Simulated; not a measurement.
# MgSe (Pm-3m): reference runs

Aim: a first look at MgSe with PBE, on the cell as given and on a disturbed one.

Everything below comes from runs of the program. Logs are shortened: lines on timing, memory, paths and dates and some standing lists are left out, and cuts for length are marked.

**1. The structure**

Symmetry: Pm-3m, No. 221, cubic system. Conventional cell: a = 3.448 Å, b = 3.448 Å, c = 3.448 Å, α = 90.00°, β = 90.00°, γ = 90.00°. Mg (site symmetry m-3m) is surrounded by 8 Se at 2.99 Å. Around Se (site symmetry m-3m) lie 8 Mg at 2.99 Å.

The cell was built by a generator and needn't be a form met in nature.

**2. Single point, PBE**

The input, input.yaml:

```yaml
crystal:
  lattice:
    - [3.44798, 0.0, 0.0]
    - [0.0, 3.44798, 0.0]
    - [0.0, 0.0, 3.44798]
  atoms:
    - { symbol: Mg, position: [0.0, 0.0, 0.0] }
    - { symbol: Se, position: [0.5, 0.5, 0.5] }
hamiltonian:
  xc: pbe
  pseudopotentials: { kind: paw, paw: { folder: soft_1 } }
kpoints:
  mp_grid: { grid: [8, 8, 8] }
scf:
  occupations: { method: fermi_dirac, width: 0.05 }
output:
  forces: true
  stress: true
  eigenvalues: true
```

Potentials or basis: built-in PAW soft_1.

Command:

```sh
$ dft run input.yaml --threads 2 --pin off --max-ram 5632MiB --backend cpu --events-out ev --progress --plain --runs-dir out
```

The program printed:

```text
Warning: RAYON_NUM_THREADS=2 ignored (pool sized by the plan → 2); use --threads N
Engine: dft, aarch64-unknown-linux-gnu
Pseudopotentials: kind: paw
Pseudopotential: Mg, paw, valence charge 10, recommended cutoff 420 eV (normal), <dir>
Pseudopotential: Se, paw, valence charge 16, recommended cutoff 420 eV (normal), <dir>
Functional definition: PBE
  parameter kappa = 0.804
  parameter beta = 0.06672455060314922
  exchange = pbe_x(kappa = kappa, mu = beta*pi^2/3)
  correlation = pbe_c(beta = beta)
Crystal: 2 atoms, lattice volume = 40.992 Å³
Basis set: ecut = 420 eV, 799 PW (Γ), exchange–correlation on 48×48×48 points (8 copies of the dense FFT grid, shifted against one another)
Bands: 17, of which v1, the nominal top of the filled ones, is band 13 counted from 1 (12 counted from 0)
Symmetry: 48 space group operations
Space group: Pm-3m (ITA 221), of the structure as read, at distance tolerance 3.4e-5 Å
k-points: 35 of 512
Non-local potential: Mg, projectors of the file, l = 0: 3, l = 1: 2, l = 2: 1
Non-local potential: Se, projectors of the file, l = 0: 2, l = 1: 2, l = 2: 3, l = 3: 1
PAW form: soft (Blöchl's): semilocal exchange-correlation on the pseudo side does not see the compensation charge
PAW one-centre angular grid: Mg, 110 points (default); XC on 64 Gauss nodes
PAW one-centre angular grid: Se, 590 points (default); XC on 64 Gauss nodes
Initial density: superposition of atomic densities (chi_scale 0.1, normalization cell, long waves kept (reshape's long-wave potential 0.00 eV rms))
Initial wavefunctions: pseudopotential atomic-orbital guess
Functional: x = pbe(κ = 0.804, μ = 0.2195149727645171), c = pbe(β = 0.06672455060314922)
SCF iter   1: F=—  HF=-7394.409959 eV  |F-HF|=—  |Δ(HF+E_count)|=         —  Δρ=4.60e-2  dr2=6.05e-1  ethr=3.10e-3  ⟨swp⟩=5.9  Hψ=2962  notcnv=0
preconditioner: auto → none  [metal: Δε(μ)=0.148 eV  Ē_g=10.202 eV  σ=0.050 eV  W_gap=0.46  n_scr=6 (ndim 8)  ℏωp=16.4 eV  f_vac=0.000  D(μ)=0.67/eV (n_scr^D=0)  sad-step TF]
SCF iter   2: F=—  HF=-7394.267937 eV  |F-HF|=—  |Δ(HF+E_count)|=   1.42e-1  Δρ=2.42e-2  dr2=1.61e-1  ethr=2.33e-3  ⟨swp⟩=2.0  Hψ=1008  notcnv=0
SCF iter   3: F=—  HF=-7394.247441 eV  |F-HF|=—  |Δ(HF+E_count)|=   2.05e-2  Δρ=4.49e-3  dr2=8.67e-3  ethr=6.18e-4  ⟨swp⟩=3.3  Hψ=1172  notcnv=0
SCF iter   4: F=—  HF=-7394.248004 eV  |F-HF|=—  |Δ(HF+E_count)|=   5.62e-4  Δρ=1.15e-3  dr2=1.11e-3  ethr=3.34e-5  ⟨swp⟩=2.0  Hψ=1184  notcnv=0
SCF iter   5: F=—  HF=-7394.247749 eV  |F-HF|=—  |Δ(HF+E_count)|=   2.55e-4  Δρ=2.88e-4  dr2=2.70e-5  ethr=4.26e-6  ⟨swp⟩=2.0  Hψ=1039  notcnv=0
SCF iter   6: F=—  HF=-7394.247746 eV  |F-HF|=—  |Δ(HF+E_count)|=   2.47e-6  Δρ=7.60e-5  dr2=1.76e-6  ethr=1.04e-7  ⟨swp⟩=2.0  Hψ=1053  notcnv=0
SCF iter   7: F=-7394.247747 eV  HF=-7394.247747 eV  |F-HF|=2.14e-8  |Δ(HF+E_count)|=   5.98e-7  Δρ=1.07e-5  dr2=5.55e-8  ethr=3.85e-10  ⟨swp⟩=3.3  Hψ=2636  notcnv=0
SCF 1 converged in 7 iterations: F = -7394.247747 eV  dr2 = 5.55e-8
SCF converged after 7 iterations
Free energy (F): -7394.247747 eV
Harris-Foulkes:  -7394.247747 eV  (|F-HF|=2.14e-8)
Internal energy: -7394.241323 eV  (E = F + TS)
E sigma→0 (E₀):  -7394.244535 eV
Entropy (-TS):   -0.006424 eV (-3.212 meV/atom)
Fermi energy:    8.658134 eV
--- Per-component energies (eV) ---
  E_band       = -707.525370
  E_kinetic    = 182.027261
  E_local      = -4084.242914  (includes V_loc(G=0)·N_el)
  E_nonlocal   = -159.321480
  E_hartree    = 1856.908318
  E_xc         = -112.329374
  E_vxc        = -125.561462  (∫ρ·V_xc dr)
  E_paw        = -2432.256614  (= ΣΔE_a)
  E_vpaw       = -234.233783  (= ΣTr[D̂ρ^β])
  E_aug_tail   = -0.000494  (compensation charges beyond the density's cutoff)
  E_ewald      = -2645.026026
  E_smearing   = -0.006424  (= −TS)
  E_closure    = 0.000000  (closes the sum)
  Σ components = -7394.247747   (vs F -7394.247747, Δ=0.00e0)
--- Forces (eV/Å), atoms counted from 1 ---
  atom   1  Mg    -0.00000000    -0.00000000    -0.00000000
  atom   2  Se    -0.00000000     0.00000000     0.00000000
  max |Σ_I F_I| component: 1.48e-30 eV/Å
--- Stress (GPa, compression-positive) ---
       -0.019762       0.000000       0.000000
        0.000000      -0.019762       0.000000
        0.000000       0.000000      -0.019762
  P = ⅓ Tr σ = -0.0198 GPa (-0.198 kbar)
--- Band table (eV; the first three rows and the last of 35) ---
  k-point 0: bands = ["-68.3230", "-38.5983", "-38.5983", "-38.5980", "-38.5980", "-38.5980", "-35.0739", "-35.0739", "-35.0739", "-5.3160", "7.4396", "7.4396", "7.4396", "8.5518", "12.8074", "12.8074", "19.7519"]
  k-point 1: bands = ["-68.3230", "-38.5983", "-38.5981", "-38.5981", "-38.5980", "-38.5980", "-35.0749", "-35.0738", "-35.0738", "-5.2016", "5.9548", "7.5398", "7.5398", "9.4852", "12.9999", "13.7729", "18.6953"]
  k-point 2: bands = ["-68.3229", "-38.5983", "-38.5983", "-38.5983", "-38.5980", "-38.5972", "-35.0771", "-35.0736", "-35.0736", "-4.8961", "4.1180", "7.8039", "7.8039", "10.3540", "13.5765", "15.2173", "17.0689"]
  k-point 34: bands = ["-68.3222", "-38.5991", "-38.5991", "-38.5991", "-38.5948", "-38.5948", "-35.0790", "-35.0790", "-35.0790", "-2.8472", "5.1037", "5.1037", "5.1037", "9.9774", "9.9774", "9.9774", "12.3486"]
```

Wall time 0.95 s (2 threads of Arm Neoverse V1, shared host); peak memory 0.29 GiB.

What came out:

```yaml
Free_energy: -7394.2477 eV
Pressure: 0.0 GPa
Band_gap_on_the_k_mesh: none (metal or under the smearing width)
```

**3. Single point, PBE (atoms moved at random, drawn with an rms of 0.05 Å)**

input.yaml: that of step 2 with these lines changed.

```diff
@@ -6,4 +6,4 @@
   atoms:
-    - { symbol: Mg, position: [0.0, 0.0, 0.0] }
-    - { symbol: Se, position: [0.5, 0.5, 0.5] }
+    - { symbol: Mg, position: [-0.002535, 0.001506, 0.019011] }
+    - { symbol: Se, position: [0.493354, 0.504874, 0.490738] }
 hamiltonian:
```

Potentials or basis: built-in PAW soft_1.

Command:

```sh
$ dft run input.yaml --threads 2 --pin off --max-ram 5632MiB --backend cpu --events-out ev --progress --plain --runs-dir out
```

The program printed:

```text
Warning: RAYON_NUM_THREADS=2 ignored (pool sized by the plan → 2); use --threads N
[... 9 set-up lines as earlier in the session ...]
Crystal: 2 atoms, lattice volume = 40.992 Å³
Basis set: ecut = 420 eV, 799 PW (Γ), exchange–correlation on 48×48×48 points (8 copies of the dense FFT grid, shifted against one another)
Bands: 17, of which v1, the nominal top of the filled ones, is band 13 counted from 1 (12 counted from 0)
Symmetry: 1 space group operations
Space group: P1 (ITA 1), of the structure as read, at distance tolerance 3.4e-5 Å
k-points: 260 of 512 (time reversal used)
[... 34 lines left out ...]
  E_paw        = -2432.238489  (= ΣΔE_a)
  E_vpaw       = -234.191986  (= ΣTr[D̂ρ^β])
  E_aug_tail   = -0.000510  (compensation charges beyond the density's cutoff)
  E_ewald      = -2643.870181
  E_smearing   = -0.006415  (= −TS)
  E_closure    = -0.000000  (closes the sum)
  Σ components = -7394.248327   (vs F -7394.248327, Δ=0.00e0)
--- Forces (eV/Å), atoms counted from 1 ---
  atom   1  Mg     0.00093014    -0.00075806     0.01087240
  atom   2  Se    -0.00093080     0.00075860    -0.01087868
  max |Σ_I F_I| component: 6.29e-6 eV/Å
--- Stress (GPa, compression-positive) ---
        0.119633      -0.005008       0.040453
       -0.005008       0.119347      -0.033151
        0.040453      -0.033151       0.163189
  P = ⅓ Tr σ = 0.1341 GPa (1.341 kbar)
--- Band table (eV; the first three rows and the last of 260) ---
  k-point 0: bands = ["-68.3178", "-38.5953", "-38.5952", "-38.5950", "-38.5949", "-38.5949", "-35.0697", "-35.0681", "-35.0681", "-5.3188", "7.4335", "7.4337", "7.4423", "8.5555", "12.8027", "12.8085", "19.7550"]
  k-point 1: bands = ["-68.3178", "-38.5952", "-38.5950", "-38.5950", "-38.5949", "-38.5949", "-35.0707", "-35.0680", "-35.0680", "-5.2047", "5.9591", "7.5334", "7.5336", "9.4879", "12.9946", "13.7714", "18.7040"]
  k-point 2: bands = ["-68.3177", "-38.5953", "-38.5952", "-38.5951", "-38.5949", "-38.5941", "-35.0729", "-35.0678", "-35.0678", "-4.8998", "4.1239", "7.7967", "7.7969", "10.3568", "13.5688", "15.2088", "17.0790"]
  k-point 259: bands = ["-68.3170", "-38.5961", "-38.5960", "-38.5960", "-38.5918", "-38.5917", "-35.0748", "-35.0732", "-35.0731", "-2.8507", "5.0916", "5.0920", "5.1090", "9.9791", "9.9926", "9.9940", "12.3428"]
```

It took 9.5 s on 2 threads of Arm Neoverse V1, shared host; peak memory 0.45 GiB.

Results:

```yaml
Free_energy: -7394.2483 eV
Pressure: 0.1 GPa
Largest_force: 0.011 eV/Å
Band_gap_on_the_k_mesh: none (metal or under the smearing width)
```

Forces in eV/Å, atoms in the order of the input:
```
Mg   0.001 -0.001  0.011
Se  -0.001  0.001 -0.011
```

Levels at points of the mesh, in eV from the Fermi level:
```
              k point  band 11  band 12  band 13  band 14  band 15  band 16
   (0.00, 0.00, 0.00)    -1.22    -1.22    -1.22    -0.10     4.15     4.15
  (0.00, 0.00, -0.50)    -6.40    -0.41    -0.41     3.04     5.44     6.73
  (0.00, -0.50, 0.00)    -6.41    -0.41    -0.40     3.04     5.40     6.71
 (0.00, -0.50, -0.50)    -4.82    -4.80    -0.79     0.34     7.05     7.60
  (-0.50, 0.00, 0.00)    -6.41    -0.41    -0.40     3.04     5.40     6.71
 (-0.50, 0.00, -0.50)    -4.82    -4.80    -0.79     0.34     7.05     7.60
 (-0.50, -0.50, 0.00)    -4.82    -4.82    -0.80     0.35     7.09     7.59
(-0.50, -0.50, -0.50)    -3.57    -3.57    -3.55     1.32     1.33     1.34
```
